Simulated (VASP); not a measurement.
# CdInO2 (C2/m) in VASP: single point with PBE

Aim: the single point of CdInO2 with PBE.

All numbers are computed with VASP 6.6.1; they aren't measurements. Logs are shortened: lines on timing, memory, paths and dates and some standing lists are left out, and cuts for length are marked.

### 1 Starting point

The structure is monoclinic, space group C2/m (No. 12). The conventional cell has a = 5.679 Å, b = 3.279 Å, c = 6.906 Å, α = 90.00°, β = 105.73°, γ = 90.00°. Around Cd (site symmetry 2/m) lie 2 O at 2.22 Å. In (site symmetry 2/m) has 6 O at 2.19 Å as nearest neighbours. Around O (site symmetry m) lie 3 In at 2.19 Å and 1 Cd at 2.22 Å.

The cell was built by a generator and needn't be a form met in nature.

### 2 Single point, PBE

File INCAR:

```
ALGO = Fast ; EDIFF = 1E-7
ENCUT = 520 ; GGA = PE
ISIF = 2 ; ISMEAR = -1
LASPH = True ; LCHARG = False
LREAL = False ; LWAVE = False
NBANDS = 26 ; NELM = 60
PREC = Accurate ; SIGMA = 0.0724
```

File KPOINTS:

```
k-points
0
Gamma
  6 6 3
```

File POSCAR:

```
CdInO2
1.0
    2.8026452032      1.6393864871      0.4559656742
    2.8026452032     -1.6393864871      0.4559656742
   -0.7808790094      0.0000000000     -6.8618422215
Cd In O
1 1 2
Direct
    0.0000000000      0.0000000000      0.0000000000
    0.5000000000      0.5000000000      0.5000000000
    0.1118315525      0.1118315525      0.3336886954
    0.8881684475      0.8881684475      0.6663113046
```

Potentials or basis: VASP PAW PBE potentials, release 64 (Cd, In_d, O).

Launch:

```sh
> cat potpaw_PBE.64/Cd/POTCAR potpaw_PBE.64/In_d/POTCAR potpaw_PBE.64/O/POTCAR > POTCAR
> mpirun -np 1 vasp_std > vasp.out
```

OUTCAR:

```text
EDIFF = 1E-7
   ENCUT = 520
   GGA = PE
   ISIF = 2
   ISMEAR = -1
   LASPH = True
   LREAL = False
   NELM = 60
   PREC = Accurate

 ion  position               nearest neighbor table
   1  0.000  0.000  0.000-   3 2.22   4 2.22   2 3.82   2 3.82   2 3.82   2 3.82   2 3.83   2 3.83

   2  0.500  0.500  0.500-   3 2.19   4 2.19   3 2.19   3 2.19   4 2.19   4 2.19   1 3.82   1 3.82
                             1 3.82   1 3.82   1 3.83   1 3.83
   3  0.112  0.112  0.334-   2 2.19   2 2.19   2 2.19   1 2.22
   4  0.888  0.888  0.666-   2 2.19   2 2.19   2 2.19   1 2.22

  LATTYP: Found a base centered monoclinic cell.
 ALAT       =     5.6789875263
 B/A-ratio  =     0.5773516774
 C/A-ratio  =     1.2160849716
 COS(beta)  =    -0.2711531786

  Lattice vectors:

 A1 = (   2.8026452032,   1.6393864871,   0.4559656742)
 A2 = (   2.8026452032,  -1.6393864871,   0.4559656742)
 A3 = (  -0.7808790094,   0.0000000000,  -6.8618422215)

Analysis of symmetry for initial positions (statically):
=====================================================================
 Subroutine PRICEL returns:
 Original cell was already a primitive cell.

 Routine SETGRP: Setting up the symmetry group for a
 base centered monoclinic supercell.

 Subroutine GETGRP returns: Found  4 space group operations
 (whereof  4 operations were pure point group operations)
 out of a pool of  4 trial point group operations.

The static configuration has the point symmetry C_2h.

Analysis of symmetry for dynamics (positions and initial velocities):
=====================================================================
 Subroutine PRICEL returns:
 Original cell was already a primitive cell.

 Routine SETGRP: Setting up the symmetry group for a
 base centered monoclinic supercell.

 Subroutine GETGRP returns: Found  4 space group operations
 (whereof  4 operations were pure point group operations)
 out of a pool of  4 trial point group operations.

The dynamic configuration has the point symmetry C_2h.

 Subroutine INISYM returns: Found  4 space group operations
 (whereof  4 operations are pure point group operations),
 and found     1 'primitive' translations

----------------------------------------------------------------------------------------

[... 93 lines left out ...]
   LASPH  =      T    aspherical Exc in radial PAW
   ENCUT  =  520.0 eV  38.22 Ry    6.18 a.u.   6.10  6.10 12.84*2*pi/ulx,y,z
   NELM   =     60;   NELMIN=  2; NELMDL= -5     # of ELM steps
   EDIFF  = 0.1E-06   stopping-criterion for ELM
   LREAL  =      F    real-space projection
   EDIFFG = 0.1E-05   stopping-criterion for IOM
   NSW    =      0    number of steps for IOM
   IBRION =     -1    ionic relax: 0-MD 1-quasi-New 2-CG
   NFREE  =      0    steps in history (QN), initial steepest desc. (CG)
   ISIF   =      2    stress and relaxation
   ISYM   =      2    0-nonsym 1-usesym 2-fastsym
   POTIM  = 0.5000    time-step for ionic-motion
   TEBEG  =    0.0;   TEEND  =   0.0 temperature during run
   PSTRESS=    0.0 pullay stress
   NELECT =      37.0000    total number of electrons
   NUPDOWN=      -1.0000    fix difference up-down
   EMIN   =  10.00;   EMAX   =-10.00  energy-range for DOS
   EFERMI =   0.00;   METHOD = LEGACY
   ISMEAR =    -1;   SIGMA  =   0.07  broadening in eV -4-tet -1-fermi 0-gaus
   EFERMI_NEDOS =   21; number of points for ismear=-14 and -15
   IALGO  =     68    algorithm
   IMIX   =      4    mixing-type and parameters
     AMIX     =   0.40;   BMIX     =  1.00
     AMIX_MAG =   1.60;   BMIX_MAG =  1.00
  volume/ion in A,a.u.               =      15.47       104.41
  Fermi-wavevector in a.u.,A,eV,Ry     =   1.379137  2.606191 25.878530  1.902018
  Thomas-Fermi vector in A             =   2.504134
   LORBIT       =      0    0 simple, 1 ext, 2 COOP (PROOUT), +10 PAW based schemes
   GGA     = PE    functional components
   LHFCALC =     F    Hartree Fock is set to
   AEXX    =    0.0000 exact exchange contribution
   IVDW    =     0    specifies the selected vdW correction
   LEPSILON=     F    determine dielectric tensor
   LRPA    =     F    only Hartree local field effects (RPA)
 non-spin polarized calculation
 RMM-DIIS sequential band-by-band and
  energy-cutoff  :      520.00
  volume of cell :       61.89
 maximum number of plane-waves:      1683
   NGX = 13   NGY = 13   NGZ = 25

 number of electron      37.0000000 magnetization

 Free energy of the ion-electron system (eV)
  ---------------------------------------------------
  ext. energy  EPLUGINS =         0.00000000
  ---------------------------------------------------
  free energy    TOTEN  =       -17.58258345 eV

  energy without entropy =      -17.56566460  energy(sigma->0) =      -17.57412402

 E-fermi :   4.7162     XC(G=0): -10.6275

 val. band max:        4.7060892768   @ k =  -0.3333   0.0000   0.3333
 cond. band min:       4.8726477868   @ k =   0.5000  -0.0000   0.0000
 fundamental gap:      0.1665585100
 Fermi energy:         4.7162241826

 k-point     1 :       0.0000    0.0000    0.0000
  band No.  band energies     occupation
      1     -14.4906      2.00000
      2     -13.3004      2.00000
      3      -9.3655      2.00000
      4      -9.3655      2.00000
      5      -9.2714      2.00000
      6      -8.9785      2.00000
[... 685 lines left out ...]
     25      13.8315      0.00000
     26      15.0260      0.00000

 [... further k-points ...]

------------------------ aborting loop because EDIFF is reached ----------------------------------------

  FORCE on cell =-STRESS in cart. coord.  units (eV):
  Direction    XX          YY          ZZ          XY          YZ          ZX
  --------------------------------------------------------------------------------------
  -------------------------------------------------------------------------------------
  Total        2.0651774      2.0607011      2.3419772      0.0000000      0.0000000     -0.0402561
  in kB       53.4642861     53.3484004     60.6302103      0.0000000      0.0000000     -1.0421688
  external PRESSURE =      55.8142989 kB  Pullay stress =       0.0000000 kB

 VOLUME and BASIS-vectors are now :
 -----------------------------------------------------------------------------
  energy-cutoff  :      520.00
  volume of cell :       61.89
      direct lattice vectors                 reciprocal lattice vectors
     2.802645203  1.639386487  0.455965674     0.181768198  0.304992144 -0.020685257
     2.802645203 -1.639386487  0.455965674     0.181768198 -0.304992144 -0.020685257
    -0.780879009  0.000000000 -6.861842221     0.024156795  0.000000000 -0.148482507

 POSITION                                       TOTAL-FORCE (eV/Angst)
 -----------------------------------------------------------------------------------
      0.00000      0.00000      0.00000        -0.000000      0.000000      0.000000
      2.41221      0.00000     -2.97496         0.000000     -0.000000     -0.000000
      0.36628      0.00000     -2.18774         0.005355      0.000000     -0.033325
      4.45813      0.00000     -3.76217        -0.005355      0.000000      0.033325
 -----------------------------------------------------------------------------------
    total drift:                                0.000000     -0.000000      0.000000

  FREE ENERGIE OF THE ION-ELECTRON SYSTEM (eV)
  ---------------------------------------------------
  free  energy   TOTEN  =       -17.5825834451 eV

  energy  without entropy=      -17.5656645952  energy(sigma->0) =      -17.57412402
```

OSZICAR:

```text
N       E                     dE             d eps       ncg     rms          rms(c)
DAV:   1     0.382410856718E+03    0.38241E+03   -0.19065E+04  1792   0.176E+03
DAV:   2     0.183925904376E+02   -0.36402E+03   -0.34469E+03  1856   0.455E+02
DAV:   3    -0.208035407075E+02   -0.39196E+02   -0.38619E+02  2044   0.150E+02
[... 13 lines left out ...]
RMM:  17    -0.175825838040E+02   -0.59512E-06   -0.67397E-07  1846   0.723E-03    0.876E-02
RMM:  18    -0.175825833866E+02    0.41737E-06   -0.46763E-07  2034   0.620E-03    0.815E-02
RMM:  19    -0.175825832194E+02    0.16726E-06   -0.82797E-07  2048   0.715E-03    0.619E-02
RMM:  20    -0.175825833632E+02   -0.14387E-06   -0.23173E-07  1525   0.377E-03    0.225E-02
RMM:  21    -0.175825834451E+02   -0.81823E-07   -0.13974E-07  1419   0.295E-03
   1 F= -.17582583E+02 E0= -.17574124E+02  d E =-.169188E-01
```

Wall time 61 s (1 thread of Intel Xeon Platinum 8259CL at 2.50GHz (Skylake/Cascade Lake), shared host); peak memory 0.21 GiB.

Results:

```yaml
Free_energy: -17.5826 eV
Pressure: 5.6 GPa
Largest_force: 0.034 eV/Å
Band_gap_on_the_k_mesh: none (metal or under the smearing width)
```

Forces on the atoms (eV/Å):
```
Cd   0.000  0.000  0.000
In   0.000  0.000  0.000
O    0.005  0.000 -0.033
O   -0.005  0.000  0.033
```

Caveat: the k mesh is coarse (spacing up to 0.37 Å⁻¹), so the values aren't converged; an odd number of electrons without spin polarisation forces a metal; a magnetic or distorted state may lie lower.
